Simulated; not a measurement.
CdO, DFT, PBE, all-electron LAPW, scalar-relativistic, run on 1 thread of Arm Neoverse V2 on a shared host.

The cell was built from the zincblende type and relaxed in the same program; it needn't be a known or the stable phase. The listed cell was then made from it by scaling, straining or moving an atom.

Command: `dft run input.yaml --threads 1 --pin off --max-ram 2048MiB --backend cpu --events-out ev --progress --plain --runs-dir out`

```yaml
crystal:
  lattice:
    - [0.0, 2.5235630345, 2.5235630345]
    - [2.5235630345, 0.0, 2.5235630345]
    - [2.5235630345, 2.5235630345, 0.0]
  atoms:
    - { symbol: Cd, position: [0.0, 0.0, 0.0] }
    - { symbol: O, position: [0.25, 0.25, 0.25] }
kpoints:
  mp_grid: { grid: [13, 13, 13] }
scf:
  occupations: { method: fermi_dirac, width: 0.05 }
hamiltonian:
  xc: pbe
  pseudopotentials: { kind: all_electron, lapw: { basis_error: 0.0005 } }
output:
  forces: true
  stress: true
  eigenvalues: true
```

How large is the problem that the program sets up?

84 irreducible k-points, 537 plane waves at Γ, 23 bands.

About how long does it take, and how much memory does it use?

36 s of wall time for 8 SCF iterations, with a peak of 0.41 GiB. Times on shared machines scatter by tens of per cent.

And the same cell and mesh by PAW with the default files, asked for forces, stress, eigenvalues, efg, on the same hardware?

3.8 s, peak memory 0.35 GiB.

And the same cell and mesh by crystal-made all-electron datasets, asked for forces, stress, eigenvalues, efg, on the same hardware?

12 s, peak memory 0.56 GiB.
